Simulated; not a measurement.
# Trial structures of ScSb2P3: starts and ends

The calculation used DFT PBE, scalar-relativistic, plane waves, PAW. Settings: cutoff 420 eV, Γ-centred meshes spaced at most about 0.3 Å⁻¹, and about 0.25 Å⁻¹ or finer for metals (2π included), Gaussian smearing. No spin polarisation in the final relaxations.

Each guess was relaxed in cell and atoms at zero pressure, within the symmetry of its start. These are static total energies at zero pressure. Coordination counts P atoms around Sb and Sc (those within 1.25 times the shortest such distance or 1.15 times the sum of covalent radii; a plus sign parts nearer from farther groups; the shortest distance is added where it is long for a bond).

| guess | made from | start group | V start (Å³/atom) | end group | V end (Å³/atom) | coordination at the end | gap on mesh (eV) | E over the lowest end (meV/atom) |
| --- | --- | --- | --- | --- | --- | --- | --- | --- |
| 1 | Li3DySb2 type | P-3m1 | 24.6 | P-3m1 | 22.2 | Sc 6+8 from 5.0 Å, Sb 1 | 0 | 137 |
| 2 | CeGa2Ni3 type | Cmmm | 21.0 | Cmmm | 22.3 | Sc 2, Sb 6 | 0 | 188 |
| 3 | random cell | I4/mmm | 23.0 | ? | ? | ? | ? | ? |
| 4 | LaAl3Pd2 type | P6/mmm | 24.0 | P6/mmm | 21.7 | Sc 12 from 3.8 Å, Sb 6 from 3.1 Å | 0 | 420 |
| 5 | random cell | Cmmm | 25.0 | P4/mmm | 22.5 | Sc 4, Sb 1+4 | 0 | 0 |
| 6 | NaSn2Pd3 type | P6mm | 23.5 | P6mm | 21.6 | Sc 6, Sb 6 from 3.1 Å | 0 | 152 |
| 7 | random cell | P6/mmm | 27.3 | P6/mmm | 20.9 | Sc 2+6, Sb 2+3 | 0 | 23 |

Guess 3 as it starts:

```
CELL_PARAMETERS angstrom
-2.95092 2.95092 3.96433
2.95092 -2.95092 3.96433
2.95092 2.95092 -3.96433
ATOMIC_POSITIONS crystal
Sc 0.50000 0.50000 0.00000
Sb 0.50000 0.00000 0.50000
Sb 0.00000 0.50000 0.50000
P 0.75000 0.25000 0.50000
P 0.25000 0.75000 0.50000
P 0.00000 0.00000 0.00000
```

Question: Predict the end of this guess and its energy over the lowest end.

Answer: It ends in space group I4/mmm (No. 139), with a = 5.647 Å, c = 10.319 Å, 27.4 Å³/atom and no gap. It lies 0.72 eV/atom over the lowest end, above guess 4 and so the highest of the set. The shortest distance is 2.58 Å (Sb–P) in this end and 2.48 Å (Sc–P and P–P) in the lowest (guess 5).

```yaml
crystal:
  lattice:
    - [-2.82340, 2.82340, 5.15964]
    - [2.82340, -2.82340, 5.15964]
    - [2.82340, 2.82340, -5.15964]
  atoms:
    - { symbol: Sc, position: [0.50000, 0.50000, 0.00000] }
    - { symbol: Sb, position: [0.50000, 0.00000, 0.50000] }
    - { symbol: Sb, position: [0.00000, 0.50000, 0.50000] }
    - { symbol: P, position: [0.75000, 0.25000, 0.50000] }
    - { symbol: P, position: [0.25000, 0.75000, 0.50000] }
    - { symbol: P, position: [0.00000, 0.00000, 0.00000] }
```

Energies over the elements count from the elements' standard structures at the same level, with no fitted energy shifts. The references include black phosphorus.

Question: Is the lowest end bound against the elements?

Answer: Yes: its formation energy is −0.07 eV/atom. It lies below the elements, which doesn't yet make it stable against other compounds or structures.

These runs have no spin–orbit coupling, which can matter for Sb. The reference form of P is held partly by dispersion forces, which this level lacks. Cells relaxed within their symmetry can be saddle points. A lower structure may well exist outside this small set. Some candidate types were left out of the draw beforehand, so a known form may be missing.

Timing: 7 of the runs behind this (PBE cell relaxation; inputs of 6 atoms) needed 71 s to 4.8 min of wall time each (median 1.8 min), on one thread of AMD EPYC 7R43 (Zen 3). Launch command: `dft run input.yaml --threads 1 --pin off --max-ram 2560MiB --backend cpu --events-out ev --progress --plain --runs-dir out`. The hosts were shared, and the program was a development build.
